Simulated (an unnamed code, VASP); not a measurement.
**Mn in VASP and in the unnamed code**

```xyz
2
Lattice="2.4958 0.0000 0.0000 -1.2479 2.1614 0.0000 0.0000 0.0000 4.0246" Properties=species:S:1:pos:R:3 pbc="T T T"
Mn    0.0000    1.4409    1.0061
Mn    1.2479    0.7205    3.0184
```

Alike in both runs: task single point; functional LDA; k mesh 17 × 17 × 9; occupations fermi-dirac, width 0.1 eV; no spin polarisation.

|  | VASP | unnamed code |
| --- | --- | --- |
| version | VASP 6.6.1 | unnamed code |
| potentials or method | VASP PAW LDA potentials, release 64 (Mn_pv) | plane waves (420 eV) with PAW, scalar-relativistic |
| plane-wave cutoff (eV) | 520 | 420 |
| valence electrons in the cell | 26 | 30 |

|  | VASP | unnamed code | unnamed code less VASP |
| --- | --- | --- | --- |
| pressure (GPa) | -21.2 | -21.5 | -0.25 |
| largest component of the traceless stress (GPa) | 0.24 | 0.13 | -0.104 |

The two sets of potentials don't hold the same shells in valence. The unnamed code warned: «pseudo_functional_mismatch».

Caveats: so large a pressure means that the cell lies far from this level's equilibrium, or that cutoff or potentials fall short (VASP); the run has no spin polarisation. Spin polarisation is off, so any magnetic state and its effect on volume and gap are missing.
